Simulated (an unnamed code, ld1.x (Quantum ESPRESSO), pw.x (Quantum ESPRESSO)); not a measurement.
scandium (Sc): does the ultrasoft potential hold in the solid?

scandium, ultrasoft, made with ld1.x (Quantum ESPRESSO) 7.5 (PBE, scalar-relativistic). Core [Ne], reference 3s2 3p6 3d1 4s0.5 4p0 (charge +1.5). Waves: 3s (bound): rcut 1.50, rcutus 1.90 bohr; 4s (bound): rcut 1.50, rcutus 1.90 bohr; 3p (bound): rcut 1.55, rcutus 1.95 bohr; 4p (bound, empty): rcut 1.55, rcutus 1.95 bohr; 3d (bound): rcut 2.10, rcutus 2.55 bohr; 3d channel at -0.05 Ry: rcut 2.10, rcutus 2.55 bohr. Local part: all-electron potential smoothed inside 1.45 bohr (lloc = -2). Core correction: none. Augmentation charge: PSQ, radius 1.50 bohr.

Atomic tests: cutoffs needed: 25 Ry and 35 Ry (the cutoffs (Ry, on a coarse ladder) from which the occupation-weighted sum of valence levels, in a spherical-Bessel basis at the reference potential, stays within 10 and 1 mRy of its value at 400 Ry); ghost test: no extra level below or beside the all-electron valence levels (s, p, d, f tested) (spherical-Bessel basis up to 400 Ry, 20 bohr box); configuration tests: 2 of 7 tests not solved or not reliable.

Crystal test: diamond Sc in pw.x 7.5, no spin, 8³ k-points, Fermi–Dirac smearing 0.01 Ry, cutoffs 45/360 Ry. The reference is all-electron LAPW (unnamed code) with the same functional, mesh and smearing; V0 and B0 come from Birch–Murnaghan fits to the pressures at five volumes. Errors are pseudo minus all-electron; Δ is the rms difference of the E(V) curves that follow from these fits, minima aligned, over ±6 % about the mean V0. Mesh and smearing are coarse, so the numbers serve the comparison and aren't converged zero-temperature values; the lattice is a test structure that the element need not adopt.

All-electron: a0 = 6.658 Å (V0 = 36.90 Å³/atom), B0 = 7.9 GPa.

**Question.** How far does the potential miss the all-electron equation of state?

**Answer.** mean pressure error (GPa): -0.16; a0 (Å): 6.611; a0 error (%): -0.70; B0 error (%): -5.6; Δ (meV/atom): 1.3. This is a poor potential for the solid. Atomic configuration tests: 2 of 7 tests not solved or not reliable.

```
V (Å³/atom)  P all-electron (GPa)  P pseudo (GPa)
     35.067                  0.42            0.23
     35.990                  0.20            0.03
     36.913                 -0.00           -0.16
     37.836                 -0.19           -0.33
     38.759                 -0.37           -0.49
```

**Question.** At the middle volume, how do free energy and pressure move when the wave cutoff is lowered (ecutrho held at 360 Ry)?

**Answer.**

```csv
cutoff (Ry),shift of F (meV/atom),shift of P (GPa)
20,+457.9,-6.57
27,+99.2,-1.33
36,+11.1,-0.31
```

The run at the middle volume (29 k-points, 22 iterations) took about 72 s on one core of a shared host (Neoverse-V1, 32 threads, 247 GiB, load 12).
